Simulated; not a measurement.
BaTi2PbO6 on the sites of tetragonal BaTiO3 (relaxed group Pmm2): a zone-centre phonon calculation by perturbation theory (PBEsol). The cell was relaxed beforehand with PBEsol.

The input:
```yaml
crystal:
  lattice:
    - [3.9233088112, 0.0, 0.0]
    - [0.0, 7.8358333912, 0.0]
    - [0.0, 0.0, 4.0931237834]
  atoms:
    - { symbol: Ba, position: [0.5, 0.0, 0.4158241606] }
    - { symbol: Ti, position: [0.0, 0.7481960356, 0.8955075194] }
    - { symbol: O, position: [0.5, 0.7475906345, 0.9518135596] }
    - { symbol: O, position: [0.0, 0.0, 0.9383834927] }
    - { symbol: O, position: [0.0, 0.7494200106, 0.4554836694] }
    - { symbol: Pb, position: [0.5, 0.5, 0.3532868914] }
    - { symbol: Ti, position: [0.0, 0.2518039644, 0.8955075194] }
    - { symbol: O, position: [0.5, 0.2524093655, 0.9518135596] }
    - { symbol: O, position: [0.0, 0.5, 0.9669019784] }
    - { symbol: O, position: [0.0, 0.2505799894, 0.4554836694] }
kpoints:
  mp_grid: { grid: [6, 4, 6] }
hamiltonian:
  xc: pbesol
scf:
  occupations: { method: fixed }
phonons:
  method: dfpt
  dielectric: true
  qpoints: [[0, 0, 0]]
  rigid_motions: translations
```

Wall time 63 s on 1 × NVIDIA H100 80GB HBM3 with 2 threads of AMD EPYC 7R13 Processor (Zen 3) (shared host); peak host memory 3.5 GiB.

Output, abridged:
```
Pseudopotential: Ba, paw, valence charge 10, recommended cutoff 420 eV (normal)
Pseudopotential: Ti, paw, valence charge 12, recommended cutoff 420 eV (normal)
Pseudopotential: O, paw, valence charge 6, recommended cutoff 420 eV (normal)
Pseudopotential: Pb, paw, valence charge 14, recommended cutoff 420 eV (normal)
Functional definition: PBEsol
Crystal: 10 atoms, lattice volume = 125.832 Å³
Basis set: ecut = 420 eV, 2443 PW (Γ)
Bands: 52, of which v1, the nominal top of the filled ones, is band 42 counted from 1 (41 counted from 0)
Symmetry: 4 space group operations
k-points: 76 of 144 (irreducible under 1 space group operation, time reversal used)
SCF iter   1: HF=-25943.120519 eV  Δρ=1.73e-2  dr2=3.22e-1
preconditioner: auto → Resta (q_TF=auto, 2.551 Å⁻¹)  ε∞=5.9  [insulator: Δε(μ)=1.876 eV  ℏωp=27.3 eV]
SCF iter   2: HF=-25943.062133 eV  Δρ=7.92e-3  dr2=7.72e-2
SCF iter   3: HF=-25943.048554 eV  Δρ=1.94e-3  dr2=4.46e-3
SCF iter   4: HF=-25943.047910 eV  Δρ=7.11e-4  dr2=4.83e-4
SCF iter   5: HF=-25943.047731 eV  Δρ=4.53e-4  dr2=2.10e-4
SCF iter   6: HF=-25943.047860 eV  Δρ=7.38e-5  dr2=5.29e-6
SCF iter   7: HF=-25943.048154 eV  Δρ=2.98e-5  dr2=1.09e-6
SCF iter   8: HF=-25943.048154 eV  Δρ=1.61e-5  dr2=3.04e-7
SCF iter   9: HF=-25943.048154 eV  Δρ=4.67e-6  dr2=2.95e-8
SCF iter  10: HF=-25943.048154 eV  Δρ=9.54e-7  dr2=1.08e-9
SCF iter  11: HF=-25943.048154 eV  Δρ=9.89e-7  dr2=1.06e-9
SCF iter  12: HF=-25943.048154 eV  Δρ=1.20e-7  dr2=1.67e-11
SCF 1 converged in 12 iterations: F = -25943.048154 eV  dr2 = 1.67e-11
SCF 1 converged in 6 iterations: F = -25942.893974 eV  dr2 = 4.13e-8
Free energy (F): -25943.048154 eV
Fermi energy:    10.222061 eV
--- Phonons (Γ-DFPT): 21 representative perturbations + reference ---
  Γ frequencies (cm⁻¹): 0.00 0.00 0.00 58.90 79.92 93.48 115.90 128.46 131.87 148.89 154.72 155.53 179.07 229.78 267.61 278.22 282.25 282.44 303.71 307.46 326.07 334.29 352.29 435.76 472.32 474.21 504.78 554.12 583.01 677.51
  ε∞ (high-frequency dielectric tensor):
        6.877230     0.000000     0.000000
        0.000000     6.797459     0.000000
        0.000000     0.000000     6.203767
  ε⁰ (static dielectric tensor: ions relaxed, cell fixed):
      259.212912     0.000000     0.000000
        0.000000   205.953573     0.000000
        0.000000     0.000000    30.371728
  ε⁰ − ε∞ (ionic part):
      252.335682     0.000000     0.000000
        0.000000   199.156114     0.000000
        0.000000     0.000000    24.167962
  Born effective charges Z* (e; rows j = field, columns β = displacement):
    site 0:
         2.76347    0.00000    0.00000
         0.00000    3.04362    0.00000
         0.00000    0.00000    2.86195
    site 1:
         6.62593    0.00000    0.00000
         0.00000    6.61287   -0.03960
         0.00000   -0.27015    5.36100
    site 2:
        -5.41992    0.00000    0.00000
         0.00000   -2.34280    0.28439
         0.00000    0.20377   -2.07182
    site 3:
        -2.11786    0.00000    0.00000
         0.00000   -5.77534    0.00000
         0.00000    0.00000   -1.89880
    site 4:
        -2.07688    0.00000    0.00000
         0.00000   -2.05109   -0.19385
         0.00000   -0.15579   -4.48986
    site 5:
         3.74903    0.00000    0.00000
         0.00000    3.33359    0.00000
         0.00000    0.00000    3.61850
    site 6:
         6.62593    0.00000    0.00000
         0.00000    6.61287    0.03960
         0.00000    0.27015    5.36100
    site 7:
        -5.41992    0.00000    0.00000
         0.00000   -2.34280   -0.28439
         0.00000   -0.20377   -2.07182
    site 8:
        -2.65290    0.00000    0.00000
         0.00000   -5.03984    0.00000
         0.00000    0.00000   -2.18029
    site 9:
        -2.07688    0.00000    0.00000
         0.00000   -2.05109    0.19385
         0.00000    0.15579   -4.48986
  ε∞ is read to err by 3.3e-2, Z* by 4.9e-2 e
  optical modes at Γ without the LO–TO term, one row a degenerate level:
      ω (cm⁻¹)  modes    IR ((D/Å)²/amu)
         58.90      1            20.3926
         79.92      1             1.4740
         93.48      1            65.3358
        115.90      1           118.1666
        128.46      1             0.0000
        131.87      1            69.5823
        148.89      1            13.7548
        154.72      1             2.9789
        155.53      1             2.8312
        179.07      1             2.0021
        229.78      1             0.0000
        267.61      1             0.0737
        278.22      1             0.8375
        282.25      1             1.3247
        282.44      1             0.8618
        303.71      1             8.8887
        307.46      1             0.5580
        326.07      1             0.4733
        334.29      1             0.0016
        352.29      1            39.4361
        435.76      1             0.0000
        472.32      1            16.0716
        474.21      1            16.7149
        504.78      1             0.4980
        554.12      1             0.1437
        583.01      1            47.8497
        677.51      1             0.0416
  optical modes at Γ + LO–TO along q̂ = [1.0000, 0.0000, 0.0000]:
      ω (cm⁻¹)  modes    IR ((D/Å)²/amu)
         69.85      1             0.0139
         79.92      1             1.4740
         93.48      1            65.3358
        128.46      1             0.0000
        131.87      1            69.5823
        148.89      1            13.7548
        153.91      1             0.0033
        155.53      1             2.8312
        179.07      1             2.0021
        229.78      1             0.0000
        267.61      1             0.0737
        278.22      1             0.8375
        281.48      1             0.0559
        282.25      1             1.3247
        303.71      1             8.8887
        307.46      1             0.5580
        325.35      1             0.0766
        334.29      1             0.0016
        352.29      1            39.4361
        430.56      1            10.1730
        435.76      1             0.0000
        474.21      1            16.7149
        504.78      1             0.4980
        554.12      1             0.1437
        583.01      1            47.8497
        665.39      1           148.6223
        677.51      1             0.0416
  optical modes at Γ + LO–TO along q̂ = [0.0000, 1.0000, 0.0000]:
      ω (cm⁻¹)  modes    IR ((D/Å)²/amu)
         58.90      1            20.3926
         79.92      1             1.4740
        113.18      1             0.0221
        115.90      1           118.1666
        128.46      1             0.0000
        148.89      1            13.7548
        154.72      1             2.9789
        154.89      1             0.0022
        178.33      1             0.0056
        229.78      1             0.0000
        267.61      1             0.0737
        278.22      1             0.8375
        280.81      1             0.0777
        282.44      1             0.8618
        303.71      1             8.8887
        307.46      1             0.5580
        326.07      1             0.4733
        334.29      1             0.0003
        352.29      1            39.4361
        430.68      1            10.2765
        435.76      1             0.0000
        472.32      1            16.0716
        504.78      1             0.4980
        553.66      1             0.2794
        583.01      1            47.8497
        667.46      1           120.1668
        679.65      1            27.1472
  optical modes at Γ + LO–TO along q̂ = [0.0000, 0.0000, 1.0000]:
      ω (cm⁻¹)  modes    IR ((D/Å)²/amu)
         58.90      1            20.3926
         84.66      1             0.0538
         93.48      1            65.3358
        115.90      1           118.1666
        128.46      1             0.0000
        131.87      1            69.5823
        154.72      1             2.9789
        155.53      1             2.8312
        179.07      1             2.0021
        186.23      1             1.3600
        229.78      1             0.0000
        267.70      1             0.0038
        279.07      1             0.0349
        282.25      1             1.3247
        282.44      1             0.8618
        307.12      1             0.0092
        312.52      1             0.3186
        326.07      1             0.4733
        334.29      1             0.0016
        435.76      1             0.0000
        445.44      1            12.0968
        472.32      1            16.0716
        474.21      1            16.7149
        505.75      1             0.2541
        554.12      1             0.1437
        677.51      1             0.0416
        745.21      1            99.2393
```

All optical modes at Γ are real, from 59 to 678 cm⁻¹ without the longitudinal term; this says nothing of other wave vectors. With the long-range field the highest mode reaches 745 cm⁻¹. The clamped-ion dielectric constant comes out as 6.88, 6.80 and 6.20 along x, y and z. With the ions relaxed, ε⁰ is 259, 206 and 30 along x, y and z. Born charges, averaged over directions: Ba +2.89, Ti +6.20, O -3.29 to -2.87, Pb +3.57 e. The program notes that the ground state's band table doesn't vouch for all the bands that the response reads.

Note: simulated data, non-magnetic, for a generated structure that need not be the stable one.
